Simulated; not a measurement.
Y2Te3: phonon heat capacity and phonon entropy against temperature

Results calculated with an electronic-structure code, not measured. Harmonic vibrational free energy, entropy and heat capacity at constant volume, per atom, from the force constants of a q mesh, imaginary modes left out; plane waves with PAW datasets, Gamma-centred k mesh.

Structure of every row (space group P-4m2, No. 115):
```
cell vectors (Å)
   4.2422     0.0000     0.0000
   0.0000     4.2422     0.0000
   0.0000     0.0000     8.7865
atoms (fractions of the cell vectors)
Y   0.50000  0.00000  0.26014
Y   0.00000  0.50000  0.73986
Te  0.00000  0.50000  0.36936
Te  0.50000  0.00000  0.63064
Te  0.50000  0.50000  0.00000
```

Settings of every row: functional PBE; dispersion none; spin none; wave cutoff 420 eV; k mesh 10x10x4; occupations fermi dirac; smearing width 0.15 eV; pressure 0 GPa; phonon method linear response; q mesh 2x2x1.

Limits: coarse q mesh; metal sensitive to the k mesh; no spin-orbit coupling, which can matter with elements this heavy; the cell comes from a prototype or a list of computed structures and needn't be the stable phase.

| row | temperature (K) | phonon heat capacity (kB/atom) | phonon entropy (kB/atom) | phonon free energy (meV/atom) |
| --- | --- | --- | --- | --- |
| 1 | 200 | 2.835 | 3.987 | -14.1 |
| 2 | 300 | 2.925 | 5.157 | -53.8 |
| 3 | 400 | ? | ? | ? |
| 4 | 500 | 2.972 | 6.665 | -156.8 |
| 5 | 600 | 2.981 | 7.208 | -216.6 |
| 6 | 700 | 2.986 | 7.668 | -280.7 |
| 7 | 800 | 2.989 | 8.067 | -348.6 |
| 8 | 900 | 2.991 | 8.419 | -419.6 |
| 9 | 1000 | 2.993 | 8.734 | -493.6 |

Question: what phonon heat capacity and phonon entropy should row 3 give?

Worked fit of phonon heat capacity. At high temperature a harmonic heat capacity falls short of its limit by a term in 1/T², so take t = (100 K / T)². The shown rows have t = 0.25, 0.11111, 0.04, 0.02778, 0.02041, 0.01562, 0.01235, 0.01. Their means are 0.060909 and 2.959 kB/atom; the sums about the means are S_tt = 0.04845 and S_ty = -0.03189, whose ratio is the slope. Least squares give phonon heat capacity = 2.9991 − 0.6582 × t kB/atom. The rows lie off it by 0.000, -0.001, -0.001, 0.000, 0.000, 0.000, 0.000, 0.000. The constant, 2.9991 kB/atom, is to be held against the harmonic limit of 3 k_B an atom. The withheld row has t = 0.0625, so the fit gives 2.9991 − 0.6582 × (0.0625) = 2.958 kB/atom.

The calculation gave 2.957 kB/atom. The fit lies 0.001 kB/atom (0.63 % of the column's range) above it, one unit of the last digit.

Worked fit of phonon entropy. Entropy rises as the heat capacity times the change of ln T, so take t = ln(T / 300 K). The shown rows have t = -0.4055, 0, 0.5108, 0.6931, 0.8473, 0.9808, 1.0986, 1.204. Least squares give phonon entropy = 5.1624 + 2.92111 × t + 0.03962 × t² kB/atom; a straight line predicts inner rows, each left out in turn, worse (root mean square 0.01 against 0.0038 kB/atom). The rows lie off it by 0.003, -0.005, 0.000, 0.002, 0.002, 0.001, 0.000, -0.003 (root mean square 0.0025 kB/atom), a smooth pattern that one more power would take up: the form is only approximate. The slope at t = 0, 2.92 kB/atom, estimates the heat capacity at 300 K. The withheld row has t = 0.2877, so the fit gives 5.1624 + 2.92111 × (0.2877) + 0.03962 × (0.2877)² = 6.006 kB/atom.

The calculation gave 6.004 kB/atom. The fit lies 0.002 kB/atom (0.042 % of the column's range) above it; its largest miss of a shown row is 0.005 kB/atom.

The other values of row 3: phonon free energy -102.1 meV/atom.

Cost: the PBE phonon run behind this took 13 min on one thread of AMD EPYC 9R45 (Zen 5), with a peak memory of 1.8 GiB. Launch command: `dft run input.yaml --threads 1 --pin off --max-ram 2560MiB --backend cpu --events-out ev --progress --plain --runs-dir out`. The host was shared, and the program was a development build.
